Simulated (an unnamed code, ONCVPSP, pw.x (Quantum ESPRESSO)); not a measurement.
From atom to crystal: ONCV potential for Fe (Z = 26)

```json
{
 "Element": "iron (Fe)",
 "Generator": "ONCVPSP 4.0.1.1 (patched build)",
 "Type": "optimised norm-conserving Vanderbilt (ONCV)",
 "Functional": "PBE",
 "Relativity": "scalar-relativistic",
 "Frozen core": "[Ne]",
 "Valence charge": "16",
 "Reference configuration": "3s2 3p6 3d6 4s1.75 (charge +0.25)",
 "Partial waves": "3s+4s: rc 1.45 bohr, ncon 4, nbas 9, qcut 9 1/bohr, 2 projectors; 3p: rc 1.20 bohr, ncon 4, nbas 9, qcut 12.2 1/bohr, 1 projector; 3d: rc 1.70 bohr, ncon 4, nbas 9, qcut 8.5 1/bohr, 3 projectors, debl 2.5 Ha",
 "Local potential": "polynomial inside 0.85 bohr (lpopt 5, dvloc0 3 Ha)",
 "Core correction": "Teter function, fcfact 4.75, rcfact 1.55"
}
```

Crystal test: fcc Fe in pw.x 7.5, no spin, 16³ k-points, Fermi–Dirac smearing 0.01 Ry, cutoffs 95/380 Ry. The reference is all-electron LAPW (unnamed code) with the same functional, mesh and smearing; V0 and B0 come from Birch–Murnaghan fits to the pressures at five volumes. Errors are pseudo minus all-electron; Δ is the rms difference of the E(V) curves that follow from these fits, minima aligned, over ±6 % about the mean V0. Mesh and smearing are coarse, so the numbers serve the comparison and aren't converged zero-temperature values; the lattice is a test structure that the element need not adopt. Spin polarisation and strong correlation are left out, which matters for this element.

```tsv
V (Å³/atom)	P all-electron (GPa)	P pseudo (GPa)
9.765	16.73	15.77
10.022	8.01	7.07
10.279	0.43	-0.47
10.536	-6.15	-7.04
10.793	-11.87	-12.75
```

All-electron: a0 = 3.453 Å (V0 = 10.29 Å³/atom), B0 = 280.2 GPa.

Pseudopotential: mean pressure error (GPa): -0.91; a0 (Å): 3.450; a0 error (%): -0.11; B0 error (%): +1.2; Δ (meV/atom): 2.0.

Task: At the middle volume, how do free energy and pressure move when the wave cutoff is lowered (ecutrho kept at four times it)?

Result:

```csv
cutoff (Ry),shift of F (meV/atom),shift of P (GPa)
43,+13038.0,-860.01
57,+1323.8,-139.24
76,+43.1,-5.86
```

Input at the middle volume:

```
&control
  calculation='scf', prefix='x', pseudo_dir='./', outdir='./tmp', tstress=.true., disk_io='none'
/
&system
  ibrav=0, nat=1, ntyp=1, ecutwfc=95, ecutrho=380, nbnd=16,
  occupations='smearing', smearing='fd', degauss=0.01
/
&electrons
  conv_thr=1e-09, mixing_beta=0.4, electron_maxstep=70
/
ATOMIC_SPECIES
Fe 1.0 Fe.UPF
CELL_PARAMETERS angstrom
  0.00000000 1.72573308 1.72573308
  1.72573308 0.00000000 1.72573308
  1.72573308 1.72573308 0.00000000
ATOMIC_POSITIONS crystal
Fe 0.0000 0.0000 0.0000
K_POINTS automatic
16 16 16 0 0 0
```

```bash
pw.x < Fe.scf.in > Fe.scf.out
```

Lines of the output:

```
Message from routine setup:
     using ibrav=0 with symmetry is DISCOURAGED, use correct ibrav instead
     lattice parameter (alat)  =       4.6120  a.u.
     unit-cell volume          =      69.3661 (a.u.)^3
     number of electrons       =        16.00
     number of Kohn-Sham states=           16
     kinetic-energy cutoff     =      95.0000  Ry
     charge density cutoff     =     380.0000  Ry
     scf convergence threshold =      1.0E-09
     Exchange-correlation= PBE
     number of k points=   145  Fermi-Dirac smearing, width (Ry)=  0.0100
     iteration #  1     ecut=    95.00 Ry     beta= 0.40
     total energy              =    -251.53334149 Ry
     estimated scf accuracy    <       0.37809579 Ry
     iteration #  2     ecut=    95.00 Ry     beta= 0.40
     total energy              =    -251.62824273 Ry
     estimated scf accuracy    <       0.01774011 Ry
     iteration #  3     ecut=    95.00 Ry     beta= 0.40
     total energy              =    -251.63211561 Ry
     estimated scf accuracy    <       0.00010164 Ry
     iteration #  4     ecut=    95.00 Ry     beta= 0.40
     total energy              =    -251.63213238 Ry
     estimated scf accuracy    <       0.00002664 Ry
     iteration #  5     ecut=    95.00 Ry     beta= 0.40
     total energy              =    -251.63213319 Ry
     estimated scf accuracy    <       0.00000013 Ry
     iteration #  6     ecut=    95.00 Ry     beta= 0.40
     total energy              =    -251.63213321 Ry
     estimated scf accuracy    <       0.00000005 Ry
     iteration #  7     ecut=    95.00 Ry     beta= 0.40
     total energy              =    -251.63213321 Ry
     estimated scf accuracy    <          1.7E-09 Ry
     iteration #  8     ecut=    95.00 Ry     beta= 0.40
     the Fermi energy is    20.9993 ev
!    total energy              =    -251.63213321 Ry
     estimated scf accuracy    <          9.7E-10 Ry
     smearing contrib. (-TS)   =      -0.00772924 Ry
     The total energy is F=E-TS. E is the sum of the following terms:
     one-electron contribution =     -90.57159004 Ry
     hartree contribution      =      56.48885485 Ry
     xc contribution           =     -37.58673672 Ry
     ewald contribution        =    -179.95493206 Ry
     convergence has been achieved in   8 iterations
          total   stress  (Ry/bohr**3)                   (kbar)     P=       -4.68
     Message from routine punch:
     Nothing written, as per user request (disk_io='none')
```

The run at the middle volume (145 k-points, 8 iterations) took about 33 s on one core of a shared host (Neoverse-V1, 32 threads, 247 GiB, load 29).
